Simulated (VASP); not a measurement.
# Si8H in VASP: work function with LDA

Aim: the work function of Si8H with LDA.

Program: VASP 6.6.1. These are calculated values, not measurements. Logs are shortened: lines on timing, memory, paths and dates and some standing lists are left out, and cuts for length are marked.

### 1 The structure

The cell holds a slab with vacuum, 27 atoms: a = 6.617 Å, b = 6.617 Å, c = 33.279 Å, α = 90.00°, β = 90.00°, γ = 120.00°.

The cell was built by a generator and needn't be a form met in nature.

### 2 Work function, LDA

File INCAR:

```
PREC = Accurate
ENCUT = 520
EDIFF = 1E-7
ISMEAR = 0
SIGMA = 0.05
LREAL = F
LASPH = T
NELM = 60
ALGO = Normal
ISIF = 2
LWAVE = F
LCHARG = T
LDIPOL = T
IDIPOL = 3
DIPOL = 0.5 0.5 0.501
LVHAR = T
LVACPOTAV = T
KPAR = 8
```

File KPOINTS:

```
regular mesh
0
Gamma
  6 6 1
```

File POSCAR:

```
Si8H                                    
1.0
    0.0000000000      6.6173210300      0.0000000000
   -5.7307680900     -3.3086605700      0.0000000000
    0.0000000000      0.0000000000     33.2793400800
  Si              H             
    24     3
Direct
     0.6666669999999968    0.3333330000000032    0.3714401993611020
     0.3333330000000032    0.6666669999999968    0.3714401993611020
     0.0000000000000000    0.0000000000000000    0.3714401993611020
     0.3333330000000032    0.3333330000000032    0.3940884297752998
     0.0000000000000000    0.6666669999999968    0.3940884297752998
     0.6666669999999968    0.0000000000000000    0.3940884297752998
     0.6666669999999968    0.0000000000000000    0.4643086822508248
     0.3333330000000032    0.3333330000000032    0.4643086822508248
     0.0000000000000000    0.6666669999999968    0.4643086822508248
     0.3333330000000032    0.0000000000000000    0.4877287446178971
     1.0000000000000000    0.3333330000000032    0.4877287446178971
     0.6666669999999968    0.6666669999999968    0.4877287446178971
     0.6666669999999968    0.6666669999999968    0.5582344685251569
     0.3333330000000032    1.0000000000000000    0.5582344685251569
     0.0000000000000000    0.3333330000000032    0.5582344685251569
     0.3333330000000032    0.6666669999999968    0.5812084164647953
     1.0000000000000000    0.0000000000000000    0.5812084164647953
     0.6666669999999968    0.3333330000000032    0.5812084164647953
     0.6666669999999968    0.3333330000000032    0.6520142723251309
     0.3333330000000032    0.6666669999999968    0.6520142723251309
     1.0000000000000000    0.0000000000000000    0.6520142723251309
     0.3333330000000032    0.3333330000000032    0.6702261091050299
     0.0000000000000000    0.6666669999999968    0.6702261091050299
     0.6666669999999968    1.0000000000000000    0.6702261091050299
     0.6666669999999968    0.3333330000000032    0.3261937775747641
     0.3333330000000032    0.6666669999999968    0.3261937775747641
     0.0000000000000000    0.0000000000000000    0.3261937775747641
```

Potentials or basis: VASP PAW LDA potentials, release 64 (Si, H).

Run with:

```console
cat potpaw_LDA.64/Si/POTCAR potpaw_LDA.64/H/POTCAR > POTCAR
mpirun -np 8 vasp_std > vasp.out
```

OUTCAR:

```text
PREC = Accurate
   ENCUT = 520
   EDIFF = 1E-7
   ISMEAR = 0
   LREAL = F
   LASPH = T
   NELM = 60
   ISIF = 2

 ion  position               nearest neighbor table
   1  0.667  0.333  0.371-  25 1.51   6 2.33   5 2.33   4 2.33
   2  0.333  0.667  0.371-  26 1.51   5 2.33   6 2.33   4 2.33
   3  0.000  0.000  0.371-  27 1.51   4 2.33   6 2.33   5 2.33
   4  0.333  0.333  0.394-   3 2.33   1 2.33   2 2.33   8 2.34
   5  0.000  0.667  0.394-   2 2.33   3 2.33   1 2.33   9 2.34
   6  0.667  0.000  0.394-   3 2.33   1 2.33   2 2.33   7 2.34
[... 28 lines left out ...]
 A1 = (   0.0000000000,   6.6173210300,   0.0000000000)
 A2 = (  -5.7307680900,  -3.3086605700,   0.0000000000)
 A3 = (   0.0000000000,   0.0000000000,  33.2793400800)

Analysis of symmetry for initial positions (statically):
=====================================================================
 Subroutine PRICEL returns following result:

  LATTYP: Found a hexagonal cell.
 ALAT       =     3.8205082371
 C/A-ratio  =     8.7107102026

  Lattice vectors:

 A1 = (   1.9102598505,  -3.3086538793,   0.0000000000)
 A2 = (   1.9102541197,   3.3086572247,   0.0000000000)
 A3 = (   0.0000000000,   0.0000000000,  33.2793400800)

   3 primitive cells build up your supercell.

 Routine SETGRP: Setting up the symmetry group for a
 hexagonal supercell.

 Subroutine GETGRP returns: Found  6 space group operations
 (whereof  6 operations were pure point group operations)
 out of a pool of 24 trial point group operations.

The static configuration has the point symmetry C_3v.

Analysis of symmetry for dynamics (positions and initial velocities):
=====================================================================
 Subroutine PRICEL returns following result:

  LATTYP: Found a hexagonal cell.
 ALAT       =     3.8205082371
 C/A-ratio  =     8.7107102026

  Lattice vectors:

 A1 = (   1.9102598505,  -3.3086538793,   0.0000000000)
 A2 = (   1.9102541197,   3.3086572247,   0.0000000000)
 A3 = (   0.0000000000,   0.0000000000,  33.2793400800)

   3 primitive cells build up your supercell.

 Routine SETGRP: Setting up the symmetry group for a
 hexagonal supercell.

 Subroutine GETGRP returns: Found  6 space group operations
 (whereof  6 operations were pure point group operations)
 out of a pool of 24 trial point group operations.

The dynamic configuration has the point symmetry C_3v.

 Subroutine INISYM returns: Found  6 space group operations
 (whereof  6 operations are pure point group operations),
 and found     3 'primitive' translations

[... 102 lines left out ...]
   NUPDOWN=      -1.0000    fix difference up-down
   EMIN   =  10.00;   EMAX   =-10.00  energy-range for DOS
   EFERMI =   0.00;   METHOD = LEGACY
   ISMEAR =     0;   SIGMA  =   0.05  broadening in eV -4-tet -1-fermi 0-gaus
   EFERMI_NEDOS =   21; number of points for ismear=-14 and -15
   IALGO  =     38    algorithm
   IMIX   =      4    mixing-type and parameters
     AMIX     =   0.40;   BMIX     =  1.00
     AMIX_MAG =   1.60;   BMIX_MAG =  1.00
  volume/ion in A,a.u.               =      46.74       315.43
  Fermi-wavevector in a.u.,A,eV,Ry     =   0.700804  1.324328  6.682181  0.491126
  Thomas-Fermi vector in A             =   1.785058
   LORBIT       =      0    0 simple, 1 ext, 2 COOP (PROOUT), +10 PAW based schemes
   GGA     = CA    functional components
   LHFCALC =     F    Hartree Fock is set to
   AEXX    =    0.0000 exact exchange contribution
   IVDW    =     0    specifies the selected vdW correction
   LEPSILON=     F    determine dielectric tensor
   LRPA    =     F    only Hartree local field effects (RPA)
 non-spin polarized calculation
 Gauss-broadening in eV      SIGMA  =   0.05
  energy-cutoff  :      520.00
  volume of cell :     1262.03
 maximum number of plane-waves:     34083
 NGX is ok and might be reduce to    50
   NGX = 25   NGY = 25   NGZ =123

 dipolmoment           0.000000      0.000000     -0.012255 electrons x Angstroem

 number of electron      99.0000001 magnetization

 dipolmoment           0.000000      0.000000      0.047988 electrons x Angstroem

 Free energy of the ion-electron system (eV)
  ---------------------------------------------------
  ext. energy  EPLUGINS =         0.00000000
  ---------------------------------------------------
  free energy    TOTEN  =      -148.69870992 eV

  energy without entropy =     -148.69364168  energy(sigma->0) =     -148.69617580

 E-fermi :  -0.5671     XC(G=0):  -4.1444

 val. band max:       -0.6481419698   @ k =   0.3333   0.3333   0.0000
 cond. band min:      -0.5262360120   @ k =   0.3333   0.0000   0.0000
 fundamental gap:      0.1219059578
 Fermi energy:        -0.5670770679

 k-point     1 :       0.0000    0.0000    0.0000
  band No.  band energies     occupation
      1     -12.6959      2.00000
      2     -12.2601      2.00000
      3     -11.5448      2.00000
      4     -10.7711      2.00000
      5      -9.5218      2.00000
      6      -9.5217      2.00000
[... 437 lines left out ...]
     60       1.2285      0.00000
     61       1.4739      0.00000
 [bands above 61 left out]

------------------------ aborting loop because EDIFF is reached ----------------------------------------

  FORCE on cell =-STRESS in cart. coord.  units (eV):
  Direction    XX          YY          ZZ          XY          YZ          ZX
  --------------------------------------------------------------------------------------
  -------------------------------------------------------------------------------------
  Total        1.8082035      1.8082035     -0.0725027      0.0000000      0.0000000      0.0000000
  in kB        2.2955573      2.2955574     -0.0920439      0.0000000      0.0000000      0.0000000
  external PRESSURE =       1.4996903 kB  Pullay stress =       0.0000000 kB

 VOLUME and BASIS-vectors are now :
 -----------------------------------------------------------------------------
  energy-cutoff  :      520.00
  volume of cell :     1262.03
      direct lattice vectors                 reciprocal lattice vectors
     0.000000000  6.617321030  0.000000000    -0.087248341  0.151118556  0.000000000
    -5.730768090 -3.308660570  0.000000000    -0.174496679  0.000000000  0.000000000
     0.000000000  0.000000000 33.279340080     0.000000000  0.000000000  0.030048673

 POSITION                                       TOTAL-FORCE (eV/Angst)
 -----------------------------------------------------------------------------------
     -1.91025      3.30866     12.36128        -0.000000     -0.000000     -0.001657
     -3.82051     -0.00000     12.36128        -0.000000     -0.000000     -0.001657
      0.00000      0.00000     12.36128        -0.000000     -0.000000     -0.001657
     -1.91025      1.10289     13.11500         0.000000     -0.000000      0.002186
     -3.82051     -2.20577     13.11500        -0.000000      0.000000      0.002186
      0.00000      4.41155     13.11500        -0.000000     -0.000000      0.002186
[... 19 lines left out ...]
     -3.82051     -0.00000     10.85551        -0.000000     -0.000000      0.000818
      0.00000      0.00000     10.85551        -0.000000      0.000000      0.000818
 -----------------------------------------------------------------------------------
    total drift:                                0.000000     -0.000000      0.000176

  FREE ENERGIE OF THE ION-ELECTRON SYSTEM (eV)
  ---------------------------------------------------
  free  energy   TOTEN  =      -148.6987099248 eV

  energy  without entropy=     -148.6936416841  energy(sigma->0) =     -148.69617580

 vacuum level on the upper side and lower side of the slab         4.173         3.944
```

OSZICAR:

```text
N       E                     dE             d eps       ncg     rms          rms(c)
DAV:   1     0.528382333658E+03    0.52838E+03   -0.32079E+04   882   0.114E+03
DAV:   2    -0.940901971693E+02   -0.62247E+03   -0.60549E+03  1212   0.209E+02
DAV:   3    -0.150561346692E+03   -0.56471E+02   -0.55757E+02   994   0.629E+01
DAV:   4    -0.153090266776E+03   -0.25289E+01   -0.25125E+01  1324   0.151E+01
[... 19 lines left out ...]
DAV:  24    -0.148698697731E+03   -0.13637E-04   -0.39266E-07   901   0.157E-03    0.112E-03
DAV:  25    -0.148698701865E+03   -0.41334E-05   -0.49238E-08   716   0.670E-04    0.814E-04
DAV:  26    -0.148698706416E+03   -0.45511E-05   -0.82888E-08   709   0.875E-04    0.439E-04
DAV:  27    -0.148698709913E+03   -0.34967E-05   -0.12408E-07   733   0.696E-04    0.676E-04
DAV:  28    -0.148698709925E+03   -0.12031E-07   -0.34755E-09   644   0.295E-04
   1 F= -.14869871E+03 E0= -.14869618E+03  d E =-.506824E-02
```

Wall time 8.5 min (8 MPI ranks of Intel Xeon Platinum 8259CL at 2.50GHz (Skylake/Cascade Lake), shared host); peak memory 1 GiB.

Results:

| Quantity | Value |
| --- | --- |
| Free energy | -148.6987 eV |
| Largest force | 0.004 eV/Å |
| Band gap on the k mesh | none (metal or under the smearing width) |
| Work function of the upper face | 4.74 eV |
| Work function of the lower face | 4.51 eV |

Forces on the atoms (eV/Å):
```
Si   0.000  0.000 -0.002
Si   0.000  0.000 -0.002
Si   0.000  0.000 -0.002
Si   0.000  0.000  0.002
Si   0.000  0.000  0.002
Si   0.000  0.000  0.002
Si   0.000  0.000 -0.003
Si   0.000  0.000 -0.003
Si   0.000  0.000 -0.003
Si   0.000  0.000 -0.002
Si   0.000  0.000 -0.002
Si   0.000  0.000 -0.002
Si   0.000  0.000  0.004
Si   0.000  0.000  0.004
Si   0.000  0.000  0.004
Si   0.000  0.000 -0.001
Si   0.000  0.000 -0.001
Si   0.000  0.000 -0.001
Si   0.000  0.000 -0.001
Si   0.000  0.000 -0.001
Si   0.000  0.000 -0.001
Si   0.000  0.000  0.001
Si   0.000  0.000  0.001
Si   0.000  0.000  0.001
H    0.000  0.000  0.001
H    0.000  0.000  0.001
H    0.000  0.000  0.001
```

Levels at points of the mesh, in eV from the Fermi level:
| k point | band 46 | band 47 | band 48 | band 49 | band 50 | band 51 | band 52 | band 53 | band 54 | band 55 |
| --- | --- | --- | --- | --- | --- | --- | --- | --- | --- | --- |
| (0.00, 0.00, 0.00) | -0.74 | -0.36 | -0.36 | -0.21 | -0.21 | 0.39 | 1.36 | 1.67 | 1.92 | 1.92 |
| (0.50, 0.00, 0.00) | -1.61 | -1.51 | -1.51 | -0.23 | 0.25 | 0.25 | 0.52 | 0.92 | 1.27 | 1.60 |
